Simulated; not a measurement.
SbAs from its elements: all-electron against pseudopotential results

```
CELL_PARAMETERS angstrom
2.05155 1.18446 3.67625
-2.05155 1.18446 3.67625
0.00000 -2.36893 3.67625
ATOMIC_POSITIONS crystal
Sb 0.76962 0.76962 0.76962
As 0.23038 0.23038 0.23038
```

The cell comes from a relaxation on PAW files under the same functional, begun from a database entry that needn't be the ground state.

Level of theory: DFT with PBE, scalar-relativistic, in the program; a Γ-centred 12×12×12 k mesh, Fermi–Dirac smearing of 0.05 eV, no spin polarisation. LAPW: all electrons, basis error target 0.5 meV/atom; PAW: frozen-core files, cutoff 420 eV.

The elements are taken as As grey As, Sb A7, each relaxed on PAW files under the same functional and computed by the same method as the compound; zero-point and thermal terms are left out. PBE lacks dispersion, which leaves layered or molecular solids underbound, be they references or the compound itself.

Spin–orbit coupling is left out, which matters for the heavy atoms.

Task: What is the formation energy by LAPW, and how far do the other methods lie from it?

Result: -0.008 eV/atom; PAW -0.1 meV/atom. The compound is bound against these elements; other compounds of the system weren't compared.

Task: Give the LAPW value for one formula unit in kJ/mol.

Result: -0.008 eV/atom × 2 atoms × 96.485 kJ/(mol·eV) = -1.5 kJ/mol, at zero temperature and without zero-point motion.

Task: How does the cell move when LAPW relaxes it further?

Result: It takes no step: the LAPW pressure of 0.01 GPa and the forces already lie within the run's tolerances.

Timing: 3 timed runs behind this (inputs of 2 atoms) took 33 s to 3.5 min of wall time each, on one thread of Arm Neoverse V1. Launch command: `dft run input.yaml --threads 1 --pin off --max-ram 2048MiB --backend cpu --events-out ev --progress --plain --runs-dir out`. The hosts were shared, so the times are rough. The program was a development build.
